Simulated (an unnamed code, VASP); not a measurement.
## One calculation of HfH3, two programs

```
Hf H
1.0
     3.45508    0.00000    0.00000
    -1.72754    2.99218    0.00000
     0.00000    0.00000    3.80676
Hf H
1 3
Cartesian
  0.0000 0.0000 0.0000
  0.0000 1.9948 0.0000
  1.7275 0.9974 0.0000
  0.0000 0.0000 1.9034
```

Alike in both runs: functional PBE; k mesh 15 × 15 × 12; occupations gaussian, width 0.1 eV; no spin polarisation.

The unnamed code relaxed the structure, and its values are those at the end. VASP's run is a single point on that final structure, the one shown.

```csv
,VASP,unnamed code
version,VASP 6.6.1,unnamed code
potentials or method,"VASP PAW PBE potentials, release 64 (Hf_pv, H)","scalar-relativistic, plane waves, PAW"
plane-wave cutoff (eV),520,420
valence electrons in the cell,13,29
```

VASP gave:

- gap on the k mesh at the Fermi level (eV): none
- pressure (GPa): -0.5

Estimate the unnamed code's values.

gap on the k mesh at the Fermi level (eV): none; pressure (GPa): 0.0.

A gap of «none» marks a metal or a gap that the smearing closes. The two sets of potentials don't hold the same shells in valence.

The runs have no spin-orbit coupling, so splittings on Hf are missing.

How long it took:

- unnamed code: 38 s of wall time on 1 thread of an Arm Neoverse V1, started by `dft run input.yaml --threads 1 --pin off --max-ram 2048MiB --backend cpu --events-out ev --progress --plain --runs-dir out`.

Each run was timed once on a shared host, so it is rough. The unnamed code's time covers its whole relaxation, of 4 steps. The unnamed code was a development build. These times show the scale of the cost.
